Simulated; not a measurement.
Convergence of TiO

```xyz
2
Lattice="0.0000 2.1406 2.1406 2.1406 0.0000 2.1406 2.1406 2.1406 0.0000" Properties=species:S:1:pos:R:3 pbc="T T T"
Ti    0.0000    0.0000    0.0000
O     2.1406    2.1406    2.1406
```

Atom numbers follow the list: Ti1, O2.

The structure comes from a relaxation in the same program, started in the rocksalt type, and has space group Fm-3m. Whether it is a known phase or the ground state wasn't checked.

These are results of an electronic-structure code, DFT, PBE, all-electron LAPW, scalar-relativistic, not measurements.

Sampling and basis: a Γ-centred 14×14×14 k mesh, Fermi–Dirac smearing of 0.05 eV, basis error target 0.5 meV/atom, no spin polarisation. One setting is then changed at a time.

```tsv
filling	energy at zero smearing less the base's (meV/atom)	P (GPa)	cutoff chosen (eV)
Fermi–Dirac 0.05 eV (base)	0.0	-0.02	374
tetrahedron	0.5	–	374
Gaussian 0.2 eV	0.2	?	374
Fermi–Dirac 0.01 eV	0.2	-0.08	374
Fermi–Dirac 0.15 eV	?	0.54	374
Methfessel–Paxton 0.2 eV	0.0	-0.09	374
```

Task: Give the missing entry: row "Fermi–Dirac 0.15 eV", column "energy at zero smearing less the base's (meV/atom)".

Result: 1.0.

Task: Give the missing entry: row "Gaussian 0.2 eV", column "P (GPa)".

Result: 0.08.

Time and hardware: 6 timed runs behind this (inputs of 2 atoms) took 11 to 33 s of wall time each (median 14 s), on one thread (processor not recorded). The program was a development build.
